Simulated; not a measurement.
## ZnIn2Te4: reading a single point

```
Zn In Te
1.0
     0.00000    6.15567    0.00000
     6.15567    0.00000    0.00000
     3.07784    3.07784   -6.15121
Zn In Te
1 2 4
Direct
  0.00000 0.00000 0.00000
  0.50000 0.50000 0.00000
  0.75000 0.25000 0.50000
  0.37000 0.39000 0.74000
  0.61000 0.11000 0.26000
  0.89000 0.87000 0.74000
  0.13000 0.63000 0.26000
```

Level: r2SCAN, no spin polarisation; 500 eV; 5×5×5 Γ-centred mesh; fermi-dirac occupations (width 0.1234 eV); the program, fixed geometry.

(1) Is the cell too large or too small?

(2) What is the character of the valence top and the conduction bottom?

(3) Is there a gap, and of what kind?

(4) Describe some of the short contacts.

(5) Where is the largest force?

(6) What is the formation energy?

(7) Give the Bader charges.

Origin: a known structure type with other elements, at an estimated volume, so it need not be a known compound. Caveats: no spin-orbit coupling, which can shift this gap by tenths of an eV.

## Answers

(1) The pressure is 3.7 GPa (compression positive), so with the atoms held at these fractions the cell would first expand; the forces are large, so a full relaxation may end otherwise.

(2) Within 0.7 eV of the edges, the states project mainly on Te p (92 %) below the gap and on Te p (33 %) and In s (28 %) above it.

(3) The gap is 1.65 eV, direct at the points sampled.

(4) Zn–Te at 2.70 Å: least valence density 0.34 e/Å³ and ELF 0.36 there. In–Te at 2.70 Å: least valence density 0.42 e/Å³ and ELF 0.40 there. These are pseudo-fields; inside the PAW spheres they differ from the all-electron ones.

(5) The largest is on Te4 (and as large on other atoms): 1.19 eV/Å, components (-0.01, -1.19, 0.01). It makes 57° with the line to a nearest neighbour, Zn1 at 2.70 Å.

(6) -0.45 eV an atom against the elements' usual phases (free molecules for gases, crystals otherwise, with no correction for O₂ or N₂), so it is bound against them; other compounds may still compete. Relaxing would lower it.

(7) Bader charges in e: Zn +0.61, In +0.83, Te -0.56. In the mean In gives up most and Te takes most.

Time and hardware: the run behind this (7 atoms in its input) needed 4.2 min on one thread (processor not recorded). The program was a development build.
